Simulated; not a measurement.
Computed with DFT PBE, scalar-relativistic, plane waves, PAW. All cells share a 420 eV cutoff and Γ-centred k meshes spaced about 0.3 Å⁻¹ or finer (0.25 for metals, 2π included). No spin polarisation.

Structures of ZrC, relaxed with PBE:

#1.

```cif
data_structure
_symmetry_space_group_name_H-M 'Fm-3m'
_symmetry_Int_Tables_number 225
_cell_length_a 4.7086
_cell_length_b 4.7086
_cell_length_c 4.7086
_cell_angle_alpha 90.000
_cell_angle_beta 90.000
_cell_angle_gamma 90.000
_cell_volume 104.39
loop_
_atom_site_label
_atom_site_type_symbol
_atom_site_symmetry_multiplicity
_atom_site_Wyckoff_symbol
_atom_site_fract_x
_atom_site_fract_y
_atom_site_fract_z
_atom_site_occupancy
Zr1 Zr 4 b 0.50000 0.00000 0.00000 1
C1 C 4 a 0.00000 0.00000 0.00000 1
```

#2.

```cif
data_structure
_symmetry_space_group_name_H-M 'P6_3/mmc'
_symmetry_Int_Tables_number 194
_cell_length_a 3.3747
_cell_length_b 3.3747
_cell_length_c 5.2865
_cell_angle_alpha 90.000
_cell_angle_beta 90.000
_cell_angle_gamma 120.000
_cell_volume 52.14
loop_
_atom_site_label
_atom_site_type_symbol
_atom_site_symmetry_multiplicity
_atom_site_Wyckoff_symbol
_atom_site_fract_x
_atom_site_fract_y
_atom_site_fract_z
_atom_site_occupancy
Zr1 Zr 2 c 0.33333 0.66667 0.25000 1
C1 C 2 a 0.00000 0.00000 0.00000 1
```

With PBE the energies per atom relative to #1 are: #2 +168 meV.

Task: What do the differences become with r2SCAN (500 eV) at these PBE geometries?

Result: The order stays #1 < #2.

```csv
cell,group,"coarse PBE screen (meV/atom, to 10)","PBE, fine mesh (meV/atom)",r2SCAN at the PBE cell (meV/atom),r2SCAN pressure (GPa),gap PBE (eV),gap r2SCAN (eV)
#1,Fm-3m,0,0,0,0.4,0.00,0.00
#2,P6_3/mmc,180,168,200,0.1,0.00,0.00
```

Energies count from #1, gaps are read on the mesh, and pressure is positive in compression.

Trial moments fell under 0.15 μB along the way in Fm-3m and P6_3/mmc; another start might hold them. With atoms moved at random, #1 came back. #2 had no clear such test and can be a saddle point.

Wall-clock times, where recorded: PBE single point (2 runs, 2 to 4 atoms), 1.8 to 5.4 s each on one thread; r2SCAN single point (2 runs, 2 to 4 atoms), 6.6 to 15 s each on one thread; PBE cell relaxation (2 runs, 2 to 4 atoms), 14 to 28 s each on one thread; PBE phonon run, 6.1 min on 3 threads. They ran on Arm Neoverse V1. Launch command of the longest: `dft run input.yaml --threads 3 --pin off --max-ram 7680MiB --backend cpu --events-out ev --progress --plain --runs-dir out`. The times give a sense of scale, and aren't a controlled comparison. The hosts were shared, and the program was a development build.
